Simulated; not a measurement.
This is a relaxation of cell and atoms with a PAW code on Ba₂HfO₄ on the sites of Zr2FeS4 (No. 8); the level of theory is r2SCAN+rVV10. It starts from the PBEsol minimum.

```yaml
crystal:
  lattice:
    - [6.0230470795, -2.12920612, -0.6583121914]
    - [6.0230470795, 2.12920612, -0.6583121914]
    - [-3.2032170755, 0.0, 6.0210580642]
  atoms:
    - { symbol: Ba, position: [0.5394662174, 0.5394662174, 0.4391208175] }
    - { symbol: Ba, position: [1.1165209806, 1.1165209806, 1.016179831] }
    - { symbol: Hf, position: [0.3279969234, 0.3279969234, 0.7321041421] }
    - { symbol: O, position: [0.5110924918, 0.5110924918, 0.7906282367] }
    - { symbol: O, position: [0.1449003621, 0.1449003621, 0.424442343] }
    - { symbol: O, position: [0.3279953586, 0.3279953586, 0.0175009935] }
    - { symbol: O, position: [0.8280017962, 0.8280017962, 0.7083736362] }
kpoints:
  mp_grid: { grid: [6, 6, 6] }
hamiltonian:
  xc: r2scan
  dispersion: rvv10
scf:
  occupations: { method: fermi_dirac, width: 0.03 }
relax:
  f_tol: 0.01
  cell: {}
  max_steps: 120
output:
  write_density: true
  write_potential: true
  elf: true
  volumetric_format: npy
```

The trajectory has 6 recorded frames, each with fractional positions and then forces in eV/Å along x, y and z. The last, and any step after a large change of cell, is solved on a basis re-selected at its cell; pressure is positive in compression.

Step 1: energy 0.0 meV/atom from step 1, largest force component 0.122 eV/Å, pressure +0.80 GPa; a = 6.422 Å, b = 6.422 Å, c = 6.820 Å, α = 122.07°, β = 122.07°, γ = 38.72°
```
Ba 0.5395 0.5395 0.4391    -0.122   0.000   0.019
Ba 0.1165 0.1165 0.0162     0.052   0.000   0.111
Hf 0.3280 0.3280 0.7321     0.021   0.000  -0.039
O  0.5111 0.5111 0.7906    -0.112   0.000  -0.030
O  0.1449 0.1449 0.4244     0.087   0.000   0.076
O  0.3280 0.3280 0.0175     0.059   0.000  -0.110
O  0.8280 0.8280 0.7084     0.014   0.000  -0.027
```

Step 2 (rejected): energy +3.5 meV/atom from step 1, largest force component 0.287 eV/Å, pressure -1.40 GPa; a = 6.502 Å, b = 6.502 Å, c = 6.918 Å, α = 122.14°, β = 122.14°, γ = 38.28°
```
Ba 0.5341 0.5341 0.4375     0.287   0.000   0.018
Ba 0.1219 0.1219 0.0254    -0.176   0.000  -0.228
Hf 0.3280 0.3280 0.7295    -0.070   0.000   0.132
O  0.5095 0.5095 0.7916     0.271   0.000   0.065
O  0.1465 0.1465 0.4286    -0.205   0.000  -0.188
O  0.3280 0.3280 0.0106    -0.126   0.000   0.237
O  0.8280 0.8280 0.7051     0.020   0.000  -0.037
```

Step 3: energy -1.1 meV/atom from step 1, largest force component 0.017 eV/Å, pressure -0.04 GPa; a = 6.452 Å, b = 6.452 Å, c = 6.853 Å, α = 122.08°, β = 122.08°, γ = 38.54°
```
Ba 0.5379 0.5379 0.4390     0.008   0.000   0.008
Ba 0.1181 0.1181 0.0192    -0.011   0.000  -0.002
Hf 0.3280 0.3280 0.7314     0.000   0.000   0.000
O  0.5104 0.5104 0.7909     0.013   0.000   0.011
O  0.1456 0.1456 0.4260    -0.017   0.000  -0.005
O  0.3280 0.3280 0.0155     0.005   0.000  -0.010
O  0.8280 0.8280 0.7064     0.002   0.000  -0.003
```

Step 4 (rejected): energy -1.1 meV/atom from step 1, largest force component 0.066 eV/Å, pressure -0.13 GPa; a = 6.453 Å, b = 6.453 Å, c = 6.851 Å, α = 122.06°, β = 122.06°, γ = 38.53°
```
Ba 0.5377 0.5377 0.4392     0.007   0.000   0.007
Ba 0.1182 0.1182 0.0197    -0.010   0.000  -0.001
Hf 0.3280 0.3280 0.7314     0.035   0.000  -0.066
O  0.5110 0.5110 0.7919    -0.060   0.000   0.005
O  0.1450 0.1450 0.4259     0.029   0.000   0.053
O  0.3280 0.3280 0.0152     0.005   0.000  -0.010
O  0.8280 0.8280 0.7051    -0.006   0.000   0.012
```

Step 5: energy -1.1 meV/atom from step 1, largest force component 0.005 eV/Å, pressure -0.01 GPa; a = 6.451 Å, b = 6.451 Å, c = 6.852 Å, α = 122.08°, β = 122.08°, γ = 38.53°
```
Ba 0.5378 0.5378 0.4392     0.004   0.000   0.002
Ba 0.1182 0.1182 0.0196    -0.004   0.000  -0.002
Hf 0.3280 0.3280 0.7312    -0.001   0.000   0.002
O  0.5107 0.5107 0.7915    -0.002   0.000   0.003
O  0.1453 0.1453 0.4260    -0.002   0.000   0.004
O  0.3280 0.3280 0.0152     0.002   0.000  -0.004
O  0.8280 0.8280 0.7057     0.003   0.000  -0.005
```

Step 6: energy -1.2 meV/atom from step 1, largest force component 0.005 eV/Å, pressure -0.01 GPa; a = 6.451 Å, b = 6.451 Å, c = 6.852 Å, α = 122.08°, β = 122.08°, γ = 38.53°
```
Ba 0.5378 0.5378 0.4392     0.004   0.000   0.002
Ba 0.1182 0.1182 0.0196    -0.004   0.000  -0.002
Hf 0.3280 0.3280 0.7312    -0.001   0.000   0.002
O  0.5107 0.5107 0.7915    -0.002   0.000   0.003
O  0.1453 0.1453 0.4260    -0.002   0.000   0.004
O  0.3280 0.3280 0.0152     0.002   0.000  -0.004
O  0.8280 0.8280 0.7057     0.003   0.000  -0.005
```

The walk took 5 steps and changed the volume by +1.0 %. The last SCF, on a fresh basis, lies 1.2 meV an atom below the first. At the end: space group Imm2 (No. 44), orthorhombic; a = 4.257 Å, b = 10.070 Å, c = 6.852 Å in the conventional setting, 20.98 Å³ an atom. Ba is surrounded by 5 O at 2.53–2.93 Å; Hf is surrounded by 5 O at 1.95–2.14 Å; O is surrounded by 1 Hf at 2.02 Å and 3 Ba at 2.53–2.61 Å; O is surrounded by 1 Hf at 1.95 Å and 2 Ba at 2.57 Å; O is surrounded by 2 Hf at 2.14 Å and 2 Ba at 2.93 Å.

Run as `dft run input.yaml --threads 4 --pin off --max-ram 4608MiB --backend cpu --events-out ev --progress --plain --runs-dir out`. Wall time 3.4 min on 4 threads of Arm Neoverse V1 (shared host), load about 0.9 per core; peak host memory 1.3 GiB.

(Calculated; spin-unpolarised; the phase may be known or hypothetical.)
